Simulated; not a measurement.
The calculation used an electronic-structure code, DFT PBE, scalar-relativistic, plane waves, PAW. Settings: cutoff 420 eV, Γ-centred meshes spaced at most about 0.3 Å⁻¹, and about 0.25 Å⁻¹ or finer for metals (2π included), Gaussian smearing. No spin polarisation.

These are static total energies at zero pressure.

Question: Order these relaxed structures of Al₂GaP₂ by energy, lowest first, with the energy over the lowest of them.
A.

```cif
data_structure
_symmetry_space_group_name_H-M 'P4/mmm'
_symmetry_Int_Tables_number 123
_cell_length_a 3.3592
_cell_length_b 3.3592
_cell_length_c 9.6261
_cell_angle_alpha 90.000
_cell_angle_beta 90.000
_cell_angle_gamma 90.000
_cell_volume 108.62
loop_
_atom_site_label
_atom_site_type_symbol
_atom_site_symmetry_multiplicity
_atom_site_Wyckoff_symbol
_atom_site_fract_x
_atom_site_fract_y
_atom_site_fract_z
_atom_site_occupancy
Al1 Al 2 h 0.50000 0.50000 0.75540 1
Ga1 Ga 1 b 0.00000 0.00000 0.50000 1
P1 P 1 d 0.50000 0.50000 0.50000 1
P2 P 1 c 0.50000 0.50000 0.00000 1
```

B.

```cif
data_structure
_symmetry_space_group_name_H-M 'P-3m1'
_symmetry_Int_Tables_number 164
_cell_length_a 3.8896
_cell_length_b 3.8896
_cell_length_c 7.9332
_cell_angle_alpha 90.000
_cell_angle_beta 90.000
_cell_angle_gamma 120.000
_cell_volume 103.94
loop_
_atom_site_label
_atom_site_type_symbol
_atom_site_symmetry_multiplicity
_atom_site_Wyckoff_symbol
_atom_site_fract_x
_atom_site_fract_y
_atom_site_fract_z
_atom_site_occupancy
Al1 Al 2 d 0.33333 0.66667 0.38506 1
Ga1 Ga 1 a 0.00000 0.00000 0.00000 1
P1 P 2 d 0.33333 0.66667 0.71115 1
```

C.

```cif
data_structure
_symmetry_space_group_name_H-M 'P4mm'
_symmetry_Int_Tables_number 99
_cell_length_a 3.3735
_cell_length_b 3.3735
_cell_length_c 8.7851
_cell_angle_alpha 90.000
_cell_angle_beta 90.000
_cell_angle_gamma 90.000
_cell_volume 99.98
loop_
_atom_site_label
_atom_site_type_symbol
_atom_site_symmetry_multiplicity
_atom_site_Wyckoff_symbol
_atom_site_fract_x
_atom_site_fract_y
_atom_site_fract_z
_atom_site_occupancy
Al1 Al 1 a 0.00000 0.00000 0.39781 1
Al2 Al 1 b 0.50000 0.50000 0.06374 1
Ga1 Ga 1 b 0.50000 0.50000 0.53180 1
P1 P 1 a 0.00000 0.00000 0.13206 1
P2 P 1 b 0.50000 0.50000 0.79442 1
```

Answer: B (0 meV/atom), C (266 meV/atom), A (671 meV/atom). Forms: B P-3m1; C P4mm; A P4/mmm. Counting P atoms around Al and Ga (those within 1.25 times the shortest such distance or 1.15 times the sum of covalent radii; a plus sign parts nearer from farther groups; the shortest distance is added where it is long for a bond; a slash parts the counts of unlike sites): B has Al 3+1, Ga 6 from 3.2 Å; C has Al 1/5, Ga 1; A has Al 2, Ga 4. All come from invented guesses.

Weakly bound directions are ill-defined at this level, which has no dispersion term (P-3m1), and this can change margins and order among such cells. In P-3m1, P4mm, P4/mmm an odd number of electrons in the primitive cell allows no gap without spin; a larger cell or a magnetic state could open one. Cells relaxed within their symmetry can be saddle points. Some candidate types were left out of the draw beforehand, so a known form may be missing.
